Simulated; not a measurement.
# MgTe (wurtzite type): testing the settings of optics runs, part 2 of 2

Aim: run 4 optics inputs for MgTe (wurtzite type) as typed, and read from each log whether it ends well.

Plane waves, PAW; the settings change from run to run, as each input shows; no spin-orbit coupling unless a run is so named. Earlier steps stand in the parts before.

## (4) Input 3

input.yaml reads:

```yaml
crystal:
  lattice:
    - [4.5776356408, 0.0, 0.0]
    - [-2.2888178204, 3.9643487542, 0.0]
    - [0.0, 0.0, 7.4550892847]
  atoms:
    - { symbol: Mg, position: [0.3333333333, 0.6666666667, -0.0006080512] }
    - { symbol: Mg, position: [0.6666666667, 0.3333333333, 0.4993919488] }
    - { symbol: Te, position: [0.3333333333, 0.6666666667, 0.3756080512] }
    - { symbol: Te, position: [0.6666666667, 0.3333333333, 0.8756080512] }
kpoints:
  mp_grid: { grid: [6, 6, 2] }
hamiltonian:
  xc: pbe
scf:
  occupations: { method: fixed }
output:
  optics:
    e_range: [0, 10]
    de: 0.05
    sigma: 0.25
    scissors: 0
    scheme: gaussian
    bands: auto
```

Run with:

```console
$ dft run input.yaml --threads 4 --pin off --max-ram 3686MiB --backend cpu --events-out ev --progress --plain --runs-dir out
```

What it wrote:

```text
Warning: RAYON_NUM_THREADS=4 ignored (pool sized by the plan → 4); use --threads N
Engine: dft, aarch64-unknown-linux-gnu
Pseudopotentials: kind: paw
Pseudopotential: Mg, paw, valence charge 10, recommended cutoff 420 eV (normal), Mg.paw
Pseudopotential: Te, paw, valence charge 16, recommended cutoff 420 eV (normal), Te.paw
Functional definition: PBE
  parameter kappa = 0.804
  parameter beta = 0.06672455060314922
  exchange = pbe_x(kappa = kappa, mu = beta*pi^2/3)
  correlation = pbe_c(beta = beta)
Crystal: 4 atoms, lattice volume = 135.290 Å³
Basis set: ecut = 420 eV, 2647 PW (Γ)
Bands: 32, of which v1, the nominal top of the filled ones, is band 26 counted from 1 (25 counted from 0)
Symmetry: 12 space group operations
Space group: P63mc (ITA 186), of the structure as read, at distance tolerance 5.1e-5 Å
k-points: 14 of 72
Non-local potential: Mg, projectors of the file, l = 0: 3, l = 1: 2, l = 2: 1
Non-local potential: Te, projectors of the file, l = 0: 2, l = 1: 2, l = 2: 2, l = 3: 2
PAW form: soft (Blöchl's): semilocal exchange-correlation on the pseudo side does not see the compensation charge
PAW one-centre angular grid: Mg, 110 points (default); XC on 64 Gauss nodes
PAW one-centre angular grid: Te, 590 points (default); XC on 64 Gauss nodes
Initial density: superposition of atomic densities (neutral atoms: chi_scale 0, normalization atom), corrected by the library's trained network
Initial wavefunctions: pseudopotential atomic-orbital guess
Functional: x = pbe(κ = 0.804, μ = 0.2195149727645171), c = pbe(β = 0.06672455060314922)
SCF iter   1: F=—  HF=-17811.046525 eV  |F-HF|=—  |Δ(HF+E_count)|=         —  Δρ=8.24e-4  dr2=1.91e-3  ethr=1.77e-3  ⟨swp⟩=5.0  Hψ=1726  notcnv=0  defer=53
preconditioner: auto → Resta (q_TF=auto, 2.326 Å⁻¹)  ε∞=3.2  [insulator: Δε(μ)=2.450 eV  Ē_g=8.580 eV  n_scr=34 (ndim 8)  ℏωp=12.8 eV  f_vac=0.110  ε∞_Penn≈3.2]
SCF iter   2: F=—  HF=-17811.044280 eV  |F-HF|=—  |Δ(HF+E_count)|=   2.25e-3  Δρ=4.97e-4  dr2=7.36e-4  ethr=3.67e-6  ⟨swp⟩=2.5  Hψ=849  notcnv=0  defer=55
SCF iter   3: F=—  HF=-17811.044217 eV  |F-HF|=—  |Δ(HF+E_count)|=   6.26e-5  Δρ=2.34e-4  dr2=6.30e-5  ethr=1.42e-6  ⟨swp⟩=2.9  Hψ=806  notcnv=0  defer=55
SCF iter   4: F=—  HF=-17811.044172 eV  |F-HF|=—  |Δ(HF+E_count)|=   4.45e-5  Δρ=9.44e-5  dr2=1.29e-5  ethr=1.21e-7  ⟨swp⟩=2.0  Hψ=789  notcnv=0  defer=49
SCF iter   5: F=—  HF=-17811.044181 eV  |F-HF|=—  |Δ(HF+E_count)|=   8.27e-6  Δρ=2.14e-5  dr2=7.80e-7  ethr=2.47e-8  ⟨swp⟩=2.0  Hψ=789  notcnv=0  defer=27
SCF iter   6: F=—  HF=-17811.044181 eV  |F-HF|=—  |Δ(HF+E_count)|=   1.43e-7  Δρ=6.08e-6  dr2=5.52e-8  ethr=1.50e-9  ⟨swp⟩=2.0  Hψ=761  notcnv=0  defer=26
SCF iter   7: F=—  HF=-17811.044181 eV  |F-HF|=—  |Δ(HF+E_count)|=   3.44e-8  Δρ=1.68e-6  dr2=3.43e-9  ethr=1.06e-10  ⟨swp⟩=2.0  Hψ=783  notcnv=0  defer=26
SCF iter   8: F=—  HF=-17811.044181 eV  |F-HF|=—  |Δ(HF+E_count)|=   2.96e-9  Δρ=4.74e-7  dr2=3.42e-10  ethr=6.59e-12  ⟨swp⟩=2.0  Hψ=763  notcnv=0  defer=26
SCF iter   9: F=—  HF=-17811.044181 eV  |F-HF|=—  |Δ(HF+E_count)|=  5.02e-10  Δρ=7.52e-8  dr2=1.48e-11  ethr=1.00e-12  ⟨swp⟩=2.0  Hψ=749  notcnv=0  defer=26
SCF iter  10: F=-17811.044181 eV  HF=-17811.044181 eV  |F-HF|=0.00e0  |Δ(HF+E_count)|=  6.55e-11  Δρ=2.19e-8  dr2=9.90e-13  ethr=1.00e-12  ⟨swp⟩=10.1  Hψ=2025  notcnv=0
SCF 1 converged in 10 iterations: F = -17811.044181 eV  dr2 = 9.90e-13
NSCF: frozen V_eff on 14 k-points
Optics k sum: 0 of 14 k-points
[...]
output.optics: what the bands over the 125 summed would add to eps1, eps2 and the energy-loss function is held between a lower and an upper bound (4 Lanczos steps). eps1, eps2 and their loss function (loss_summed_bands) are given on every row as the summed bands alone make them. Along an axis, on a row where the two bounds hold the loss function to about 1 % of the greater of itself and 0.5 % of |1/eps|, its cell (loss_completed) is given, with the completed eps1 and eps2 that it is formed of (a cell that is left empty reads nan in the table and null in the record). The two bounds hold it so along every axis on all 201 rows up to 10.000 eV. The run works to bound the rows up to 30.573 eV and no higher ones: a peak of the loss function over that energy may be left empty with no warning. To have the run work for it, set output.optics.bands.spectra_wanted_up_to to a higher energy. perfect_screening_sum, loss_f_sum_n_eff and, beside carriers, perfect_screening_limit are those of loss_summed_bands: over the bounded function the two sums would run over rows that are not all bounded, and lack what the bands left out lay past the top of the energy grid. Bounded is said of the bands left out alone, which are those that the basis at basis.ecutwfc holds: it says nothing of that cutoff, of the k-point mesh, of what the sum inside its cells errs by (eps2_relative_error), of the factors of all_electron_strengths, nor of how far the SCF is converged. The bands left out are taken at the k-points, and what their mean over the points' cells stands off that by is in neither bound: the run's estimate of it, which the test of a row counts in, is 0.02 % of |eps| at the most among the values given; where the mean stood off by over 0.5 % the points' spread read 0.1 to 3 times that
SCF converged after 10 iterations
Free energy (F): -17811.044181 eV
Harris-Foulkes:  -17811.044181 eV  (|F-HF|=0.00e0)
Internal energy: -17811.044181 eV  (E = F + TS)
E sigma→0 (E₀):  -17811.044181 eV
Fermi energy:    4.304765 eV
--- Per-component energies (eV) ---
  E_band       = -1337.278239
  E_kinetic    = 512.665901
  E_local      = -6637.294016  (includes V_loc(G=0)·N_el)
  E_nonlocal   = -428.226220
  E_hartree    = 3159.171674
  E_xc         = -306.447946
  E_vxc        = -282.981081  (∫ρ·V_xc dr)
  E_paw        = -9911.609910  (= ΣΔE_a)
  E_vpaw       = -819.785827  (= ΣTr[D̂ρ^β])
  E_aug_tail   = -0.000355  (compensation charges beyond the density's cutoff)
  E_ewald      = -4199.303310
  E_smearing   = -0.000000  (= −TS)
  E_closure    = 0.000000  (closes the sum)
  Σ components = -17811.044181   (vs F -17811.044181, Δ=0.00e0)
--- Band table (eV; the first three rows and the last of 14) ---
  k-point 0: bands = ["-70.8069", "-70.8069", "-37.5620", "-37.5618", "-37.5610", "-37.5610", "-37.5610", "-37.5610", "-30.7835", "-30.7833", "-30.7829", "-30.7829", "-30.7829", "-30.7829", "-30.7753", "-30.7753", "-30.7749", "-30.7749", "-5.8987", "-5.3029", "1.0880", "3.8258", "3.8258", "4.3015", "4.3015", "4.3048", "6.7664", "7.2950", "9.6047", "9.6047", "9.9641", "10.5705"]
  k-point 1: bands = ["-70.8069", "-70.8069", "-37.5619", "-37.5619", "-37.5610", "-37.5610", "-37.5610", "-37.5610", "-30.7834", "-30.7834", "-30.7829", "-30.7829", "-30.7829", "-30.7829", "-30.7751", "-30.7751", "-30.7751", "-30.7751", "-5.6261", "-5.6261", "2.3218", "2.3218", "4.0507", "4.0507", "4.0507", "4.0507", "7.7683", "7.7683", "9.8595", "9.8595", "9.8595", "9.8595"]
  k-point 2: bands = ["-70.8069", "-70.8069", "-37.5619", "-37.5618", "-37.5611", "-37.5611", "-37.5610", "-37.5610", "-30.7835", "-30.7832", "-30.7830", "-30.7829", "-30.7829", "-30.7828", "-30.7753", "-30.7752", "-30.7750", "-30.7749", "-5.7837", "-5.2407", "1.2565", "2.9854", "3.3754", "3.5981", "4.1771", "4.2000", "7.6690", "8.0187", "9.3297", "9.9026", "9.9586", "10.5239"]
  k-point 13: bands = ["-70.8069", "-70.8069", "-37.5619", "-37.5619", "-37.5611", "-37.5611", "-37.5611", "-37.5611", "-30.7834", "-30.7834", "-30.7828", "-30.7828", "-30.7827", "-30.7827", "-30.7750", "-30.7750", "-30.7750", "-30.7750", "-5.1586", "-5.1586", "1.3809", "1.3809", "2.3994", "2.3994", "3.6897", "3.6897", "8.2002", "8.2002", "9.4585", "9.4585", "10.8853", "10.8853"]
```

Wall time 90 s (4 threads of Arm Neoverse V1, shared host); peak memory 1.2 GiB.

From the head of optics.tsv:

```
# eps_inf(xx yy zz) = 6.015080 6.015080 6.123041
# eps_inf_bands = all
# eps_inf_summed_bands(xx yy zz) = 5.999551 5.999551 6.107408
# eps_inf_completed(xx yy zz) = 6.015080 6.015080 6.123041
# eps2_relative_error = 0.0017
# eps_inf_relative_error = 0.0038
# f_sum_n_eff(xx yy zz) = 38.934932 38.934932 38.947885 of n_electrons = 52.000000
# n_bands = 125
# n_bands_set_by = photon_energy
# valid_up_to_ev = 38.870997
# least_direct_gap_ev = 2.461628e0 at k(fractional) = 0.000000 0.000000 0.000000, k_point = 0, channel = 0, bands = 25 26 (counted from 0)
```

The dielectric function from optics.tsv (yy equals xx), one row in 10 (narrow peaks fall between the rows):

```
E (eV)  ε₂ xx  ε₂ zz  ε₁ xx  ε₁ zz
  2.10   0.01   0.01   7.29   7.47
  2.60   0.44   0.49   8.44   8.69
  3.10   1.06   1.17   9.73   9.97
  3.60   3.57   3.24  12.92  14.08
  4.10  10.30  13.64  13.07  12.34
  4.60  15.29  13.02   3.12   1.38
  5.10   9.68  10.46   1.46   2.08
  5.60   9.48   9.04  -0.44  -1.23
  6.10   7.88   8.14  -1.85  -2.27
  6.60   6.72   6.01  -3.33  -3.37
  7.10   4.11   3.90  -3.34  -3.10
  7.60   3.22   3.24  -2.79  -2.64
  8.10   2.29   2.25  -2.54  -2.67
  8.60   1.65   1.50  -2.09  -2.02
  9.10   1.25   1.19  -1.67  -1.56
  9.60   0.97   0.97  -1.34  -1.21
```

Tallest peaks of ε₂ (mean of the periodic axes): 15.8 at 4.45 eV, 10.4 at 5.30 eV.

## (5) Input 4

Changes to input.yaml since step 4:

```diff
@@ -13,3 +13,3 @@
 hamiltonian:
-  xc: pbe
+  xc: lda
 scf:
@@ -18,7 +18,7 @@
   optics:
-    e_range: [0, 10]
-    de: 0.05
+    e_range: [0, 30]
+    de: 0.2
     sigma: 0.25
     scissors: 0
-    scheme: gaussian
-    bands: auto
+    scheme: fermi_dirac
+    bands: { spectra_wanted_up_to: 30 }
```

Run with:

```console
$ dft run input.yaml --threads 4 --pin off --max-ram 3686MiB --backend cpu --events-out ev --progress --plain --runs-dir out
```

What it wrote:

```text
Warning: RAYON_NUM_THREADS=4 ignored (pool sized by the plan → 4); use --threads N
[... 4 set-up lines as earlier in the session ...]
Functional definition: SPW92
  exchange = slater_x
  correlation = pw_c
Crystal: 4 atoms, lattice volume = 135.290 Å³
Basis set: ecut = 420 eV, 2647 PW (Γ)
Bands: 32, of which v1, the nominal top of the filled ones, is band 26 counted from 1 (25 counted from 0)
[... 2 set-up lines as earlier in the session ...]
k-points: 14 of 72
[... 9 set-up lines as earlier in the session ...]
Functional: x = slater, c = lda
SCF iter   1: F=—  HF=-17460.959548 eV  |F-HF|=—  |Δ(HF+E_count)|=         —  Δρ=4.94e-3  dr2=1.28e-2  ethr=1.77e-3  ⟨swp⟩=5.0  Hψ=1646  notcnv=0  defer=53
preconditioner: auto → Resta (q_TF=auto, 2.326 Å⁻¹)  ε∞=3.2  [insulator: Δε(μ)=2.223 eV  Ē_g=8.515 eV  n_scr=34 (ndim 8)  ℏωp=12.8 eV  f_vac=0.110  ε∞_Penn≈3.2]
SCF iter   2: F=—  HF=-17460.951220 eV  |F-HF|=—  |Δ(HF+E_count)|=   8.33e-3  Δρ=2.12e-3  dr2=3.06e-3  ethr=2.46e-5  ⟨swp⟩=2.0  Hψ=953  notcnv=0  defer=55
SCF iter   3: F=—  HF=-17460.950720 eV  |F-HF|=—  |Δ(HF+E_count)|=   5.00e-4  Δρ=5.61e-4  dr2=3.42e-4  ethr=5.88e-6  ⟨swp⟩=2.1  Hψ=803  notcnv=0  defer=55
SCF iter   4: F=—  HF=-17460.950746 eV  |F-HF|=—  |Δ(HF+E_count)|=   2.63e-5  Δρ=5.97e-5  dr2=9.38e-6  ethr=6.57e-7  ⟨swp⟩=1.0  Hψ=425  notcnv=0  defer=41
SCF iter   5: F=—  HF=-17460.950742 eV  |F-HF|=—  |Δ(HF+E_count)|=   4.12e-6  Δρ=2.51e-5  dr2=8.94e-7  ethr=1.80e-8  ⟨swp⟩=2.7  Hψ=749  notcnv=0  defer=27
SCF iter   6: F=—  HF=-17460.950747 eV  |F-HF|=—  |Δ(HF+E_count)|=   4.83e-6  Δρ=5.48e-6  dr2=9.40e-8  ethr=1.72e-9  ⟨swp⟩=2.0  Hψ=479  notcnv=0  defer=25
SCF iter   7: F=—  HF=-17460.950747 eV  |F-HF|=—  |Δ(HF+E_count)|=   5.37e-8  Δρ=1.33e-6  dr2=4.80e-9  ethr=1.81e-10  ⟨swp⟩=2.0  Hψ=512  notcnv=0  defer=25
SCF iter   8: F=—  HF=-17460.950747 eV  |F-HF|=—  |Δ(HF+E_count)|=  8.55e-10  Δρ=2.95e-7  dr2=1.37e-10  ethr=9.23e-12  ⟨swp⟩=2.0  Hψ=761  notcnv=0  defer=25
SCF iter   9: F=—  HF=-17460.950747 eV  |F-HF|=—  |Δ(HF+E_count)|=  2.55e-11  Δρ=1.11e-7  dr2=1.59e-11  ethr=1.00e-12  ⟨swp⟩=10.9  Hψ=2047  notcnv=0
SCF iter  10: F=-17460.950747 eV  HF=-17460.950747 eV  |F-HF|=7.28e-12  |Δ(HF+E_count)|=  7.28e-12  Δρ=2.58e-8  dr2=1.16e-12  ethr=1.00e-12  ⟨swp⟩=3.0  Hψ=976  notcnv=0
SCF 1 converged in 10 iterations: F = -17460.950747 eV  dr2 = 1.16e-12
NSCF: frozen V_eff on 14 k-points
Optics k sum: 0 of 14 k-points
[...]
output.optics: what the bands over the 125 summed would add to eps1, eps2 and the energy-loss function is held between a lower and an upper bound (4 Lanczos steps). eps1, eps2 and their loss function (loss_summed_bands) are given on every row as the summed bands alone make them. Along an axis, on a row where the two bounds hold the loss function to about 1 % of the greater of itself and 0.5 % of |1/eps|, its cell (loss_completed) is given, with the completed eps1 and eps2 that it is formed of (a cell that is left empty reads nan in the table and null in the record). The two bounds hold it so along every axis on all 151 rows up to 30.000 eV. The run works to bound the rows up to 30.000 eV and no higher ones: a peak of the loss function over that energy may be left empty with no warning. To have the run work for it, set output.optics.bands.spectra_wanted_up_to to a higher energy. perfect_screening_sum, loss_f_sum_n_eff and, beside carriers, perfect_screening_limit are those of loss_summed_bands: over the bounded function the two sums would run over rows that are not all bounded, and lack what the bands left out lay past the top of the energy grid. Bounded is said of the bands left out alone, which are those that the basis at basis.ecutwfc holds: it says nothing of that cutoff, of the k-point mesh, of what the sum inside its cells errs by (eps2_relative_error), of the factors of all_electron_strengths, nor of how far the SCF is converged. The bands left out are taken at the k-points, and what their mean over the points' cells stands off that by is in neither bound: the run's estimate of it, which the test of a row counts in, is 0.06 % of |eps| at the most among the values given; where the mean stood off by over 0.5 % the points' spread read 0.1 to 3 times that
SCF converged after 10 iterations
Free energy (F): -17460.950747 eV
Harris-Foulkes:  -17460.950747 eV  (|F-HF|=7.28e-12)
Internal energy: -17460.950747 eV  (E = F + TS)
E sigma→0 (E₀):  -17460.950747 eV
Fermi energy:    4.052382 eV
--- Per-component energies (eV) ---
  E_band       = -1347.102571
  E_kinetic    = 515.448188
  E_local      = -6650.780436  (includes V_loc(G=0)·N_el)
  E_nonlocal   = -415.484310
  E_hartree    = 3157.057247
  E_xc         = -304.771334
  E_vxc        = -284.011175  (∫ρ·V_xc dr)
  E_paw        = -9564.774703  (= ΣΔE_a)
  E_vpaw       = -826.388947  (= ΣTr[D̂ρ^β])
  E_aug_tail   = -0.000369  (compensation charges beyond the density's cutoff)
  E_ewald      = -4199.303310
  E_core_change = 1.658281  (= ΣΔE_core)
  E_smearing   = -0.000000  (= −TS)
  E_closure    = -0.000000  (closes the sum)
  Σ components = -17460.950747   (vs F -17460.950747, Δ=0.00e0)
--- Band table (eV; the first three rows and the last of 14) ---
  k-point 0: bands = ["-70.3671", "-70.3671", "-37.7933", "-37.7931", "-37.7925", "-37.7925", "-37.7925", "-37.7925", "-30.9896", "-30.9894", "-30.9893", "-30.9893", "-30.9892", "-30.9892", "-30.9810", "-30.9810", "-30.9806", "-30.9806", "-6.2445", "-5.6579", "0.7976", "3.5727", "3.5727", "4.0498", "4.0498", "4.0524", "6.2733", "6.8871", "9.2801", "9.2801", "9.6413", "10.2593"]
  k-point 1: bands = ["-70.3671", "-70.3671", "-37.7932", "-37.7932", "-37.7925", "-37.7925", "-37.7925", "-37.7925", "-30.9895", "-30.9895", "-30.9893", "-30.9893", "-30.9893", "-30.9893", "-30.9808", "-30.9808", "-30.9808", "-30.9808", "-5.9756", "-5.9756", "2.0276", "2.0276", "3.7983", "3.7983", "3.7983", "3.7983", "7.3446", "7.3446", "9.5404", "9.5404", "9.5404", "9.5404"]
  k-point 2: bands = ["-70.3671", "-70.3671", "-37.7932", "-37.7931", "-37.7925", "-37.7925", "-37.7925", "-37.7925", "-30.9896", "-30.9894", "-30.9893", "-30.9892", "-30.9892", "-30.9891", "-30.9810", "-30.9810", "-30.9807", "-30.9806", "-6.1309", "-5.5968", "0.9680", "2.7105", "3.0884", "3.3420", "3.9238", "3.9482", "7.2210", "7.6349", "8.9659", "9.5619", "9.6337", "10.1937"]
  k-point 13: bands = ["-70.3671", "-70.3671", "-37.7932", "-37.7932", "-37.7926", "-37.7926", "-37.7925", "-37.7925", "-30.9896", "-30.9896", "-30.9892", "-30.9892", "-30.9889", "-30.9889", "-30.9808", "-30.9808", "-30.9807", "-30.9807", "-5.5160", "-5.5160", "1.0964", "1.0964", "2.1186", "2.1186", "3.4341", "3.4341", "7.8307", "7.8307", "9.0722", "9.0722", "10.5243", "10.5243"]
```

Run time: 89 s. Hardware: 4 threads of Arm Neoverse V1, shared host; peak memory 1.2 GiB.

optics.tsv begins:

```
# eps_inf(xx yy zz) = 6.346611 6.346611 6.454053
# eps_inf_bands = all
# eps_inf_summed_bands(xx yy zz) = 6.331178 6.331178 6.438524
# eps_inf_completed(xx yy zz) = 6.346611 6.346611 6.454053
# eps2_relative_error = 0.0016
# eps_inf_relative_error = 0.0038
# f_sum_n_eff(xx yy zz) = 39.108348 39.108348 39.121016 of n_electrons = 52.000000
# n_bands = 125
# n_bands_set_by = photon_energy
# valid_up_to_ev = 37.001214
# least_direct_gap_ev = 2.220882e0 at k(fractional) = 0.000000 0.000000 0.000000, k_point = 0, channel = 0, bands = 25 26 (counted from 0)
```

The dielectric function from optics.tsv (yy equals xx), one row in 10 (narrow peaks fall between the rows):

```tsv
E (eV)	ε₂ xx	ε₂ zz	ε₁ xx	ε₁ zz
0.80	0.00	0.00	6.51	6.63
2.80	1.40	1.49	9.76	10.03
4.80	11.35	10.99	2.11	2.03
6.80	5.23	4.90	-3.23	-3.20
8.80	1.44	1.36	-1.87	-1.80
10.80	0.52	0.60	-0.63	-0.63
12.80	0.45	0.37	-0.03	-0.04
14.80	0.34	0.34	0.18	0.20
16.80	0.21	0.22	0.35	0.35
18.80	0.14	0.13	0.49	0.48
20.80	0.08	0.07	0.59	0.60
22.80	0.05	0.05	0.68	0.68
24.80	0.03	0.03	0.76	0.76
26.80	0.04	0.03	0.81	0.80
28.80	0.02	0.03	0.84	0.84
```

Tallest peaks of ε₂ (mean of the periodic axes): 12.6 at 4.40 eV.

## (6) Summary

The summary covers parts 1 to 2.

| input | settings | ended | result | fault | time |
| --- | --- | --- | --- | --- | --- |
| 1 | PBE, 1×1×1, gaussian width 0.25 eV, scissors 1.5 eV | converged | ε∞ 5.34 (xx, yy), 5.60 (zz); tallest peak of ε₂: 16.5 at 5.65 eV | the mesh is a single k point | 12 s |
| 2 | PBEsol, 6×6×2, fermi-dirac width 0.25 eV, scissors 0 eV | converged | ε∞ 6.22 (xx, yy), 6.34 (zz); tallest peak of ε₂: 12.6 at 4.40 eV |  | 95 s |
| 3 | PBE, 6×6×2, gaussian width 0.25 eV, scissors 0 eV | converged | ε∞ 6.02 (xx, yy), 6.12 (zz); tallest peak of ε₂: 15.8 at 4.45 eV |  | 90 s |
| 4 | LDA, 6×6×2, fermi-dirac width 0.25 eV, scissors 0 eV | converged | ε∞ 6.35 (xx, yy), 6.45 (zz); tallest peak of ε₂: 12.6 at 4.40 eV |  | 89 s |

In words: 4 converged. Among the runs without a faulty setting ε∞ spans 6.05 (PBE, scissors 0 eV) to 6.38 (LDA, scissors 0 eV); the bands summed and other settings may differ too, as the inputs show. These values shouldn't be quoted for the material: the settings weren't chosen for accuracy.
